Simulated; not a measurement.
Structure: a free-standing Janus 2H monolayer of GeFBr, at its r2SCAN minimum. In-plane lattice: a = 3.639 Å, b = 3.639 Å, γ = 120.0°; thickness between the outer nuclei 2.93 Å. Ge has 3 F at 2.35 Å and 3 Br at 2.81 Å; F has 3 Ge at 2.35 Å and 1 Br at 2.93 Å; Br has 3 Ge at 2.81 Å and 1 F at 2.93 Å.

```cif
data_structure
_symmetry_space_group_name_H-M 'P 1'
_symmetry_Int_Tables_number 1
_cell_length_a 3.6392
_cell_length_b 3.6392
_cell_length_c 28.9841
_cell_angle_alpha 90.000
_cell_angle_beta 90.000
_cell_angle_gamma 120.000
_cell_volume 332.43
loop_
_atom_site_label
_atom_site_type_symbol
_atom_site_fract_x
_atom_site_fract_y
_atom_site_fract_z
_atom_site_occupancy
Ge1 Ge 0.33333 0.66667 0.31992 1
F1 F 0.66667 0.33333 0.35631 1
Br1 Br 0.66667 0.33333 0.25531 1
```
The sheet repeats along a and b alone.

The questions ask for values computed with an electronic-structure code on this geometry. These are computed values for a non-magnetic cell that may be hypothetical; none is a measurement.

Given (12×12×1 mesh): LDA gives an indirect gap of 2.78 eV, from Γ to M; the least direct gap is 3.21 eV at k = (0.083, 1/3, 0).

Q: What does PBE+SOC give for the gap (12×12×1 mesh)?

A: With PBE+SOC the valence top lies at Γ and the conduction bottom at M, 2.74 eV higher; the smallest vertical gap, at k = (0.083, 1/3, 0), is 3.19 eV. Spin-orbit coupling itself accounts for -0.179 eV. The gap differs by -0.04 eV from LDA's.

Q: What does r2SCANh give for the gap (6×6×1 mesh)?

A: r2SCANh gives an indirect gap of 3.86 eV, from Γ to M; the least direct gap is 4.19 eV at k = (0.083, 1/3, 0). The gap differs by +1.08 eV from LDA's.

Q: Estimate the gap with HSE06 on 6×6×1.

A: With HSE06 the valence top lies at Γ and the conduction bottom at M, 3.86 eV higher; the smallest vertical gap, at k = (0.083, 1/3, 0), is 4.23 eV. The gap differs by +1.08 eV from LDA's.

Q: Estimate the gap with HSE06+SOC on 6×6×1.

A: The HSE06+SOC gap is indirect, 3.66 eV (Γ to M), below the direct gap of 4.11 eV at k = (0.083, 1/3, 0). Spin-orbit coupling itself accounts for -0.197 eV. The gap differs by +0.88 eV from LDA's.

Q: Roughly how does the cost of the LDA run (12×12×1) compare with r2SCAN's (12×12×1)?

A: About 0.4 times as much (7 core-seconds against 15 core-seconds, on 4 threads of AMD EPYC 9R45 96-Core Processor (Zen 5), on a shared host).

Only the levels marked +SOC include spin-orbit coupling.

Coordinates of k points refer to the reciprocal vectors of the primitive cell of the runs.

The meshes of the hybrids are coarse, so their gaps aren't converged to the digits shown.

For some runs the program warns that the potential is rough where the density is thin, which bears on empty states near the vacuum.
